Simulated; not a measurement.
The calculation used an electronic-structure code, DFT PBE, scalar-relativistic, plane waves, PAW. Settings: cutoff 420 eV, Γ-centred meshes spaced at most about 0.3 Å⁻¹, and about 0.25 Å⁻¹ or finer for metals (2π included), Gaussian smearing. No spin polarisation.

All energies are static (0 K, no zero-point motion).

Two forms of AlB2Sb3 were relaxed alike.

1.

Space group I-4m2 (No. 119). a = 3.918 Å, b = 3.918 Å, c = 17.146 Å, α = 90.00°, β = 90.00°, γ = 90.00°
```csv
atom,site,symmetry,x,y,z
Al,2d,-4m2,0.5000,0.0000,0.2500
B,4f,2mm.,0.0000,0.5000,0.0742
Sb,2a,-4m2,0.0000,0.0000,0.0000
Sb,4e,2mm.,0.5000,0.5000,0.1491
```

2.

Space group P3m1 (No. 156). a = 3.923 Å, b = 3.923 Å, c = 9.900 Å, α = 90.00°, β = 90.00°, γ = 120.00°
| atom | site | symmetry | x | y | z |
| --- | --- | --- | --- | --- | --- |
| Al | 1a | 3m. | 0.0000 | 0.0000 | 0.0042 |
| B | 1c | 3m. | 0.6667 | 0.3333 | 0.3501 |
| B | 1b | 3m. | 0.3333 | 0.6667 | 0.6529 |
| Sb | 1c | 3m. | 0.6667 | 0.3333 | 0.5814 |
| Sb | 1a | 3m. | 0.0000 | 0.0000 | 0.2764 |
| Sb | 1b | 3m. | 0.3333 | 0.6667 | 0.8850 |

Question: Which form is favoured at zero pressure, and by what margin per atom?

Answer: Cell 1 is lower, by 25 meV/atom. Cell 1 has Al and B ordered on zinc blende sites, space group I-4m2 (No. 119), 21.9 Å³/atom and a gap of 0.25 eV on its mesh; cell 2 has Al and B ordered on zinc blende sites, space group P3m1 (No. 156), 22.0 Å³/atom and no gap. Even the lower one lies +0.33 eV/atom against the reference forms of the elements (uncorrected), so neither is stable at this level. In cell 1, Al has 4 Sb at 2.61 Å; B is surrounded by 4 Sb at 2.34 Å; Sb on a site of symmetry -4m2 is surrounded by 4 B at 2.34 Å; 1 more site not described. In cell 2, around Al lie 4 Sb at 2.55–2.69 Å; B on its first site is surrounded by 4 Sb at 2.29–2.38 Å; Sb on its first site is surrounded by 4 B at 2.29–2.37 Å; 3 more sites not described. Both come from invented guesses. The lowest form computed isn't among them: it has Al and B ordered on wurtzite sites, space group Cmc2_1 (No. 36), 21.7 Å³/atom and lies 51 meV/atom below the best shown.

For metals, differences of a few meV/atom aren't resolved. Spin–orbit coupling, which can matter for Sb, is left out. Kohn–Sham gaps at this level usually fall short of measured ones. The missing spin–orbit coupling can work the other way here. Cells relaxed within their symmetry can be saddle points. Some types were kept out of the candidates beforehand, so the set may lack a known form.
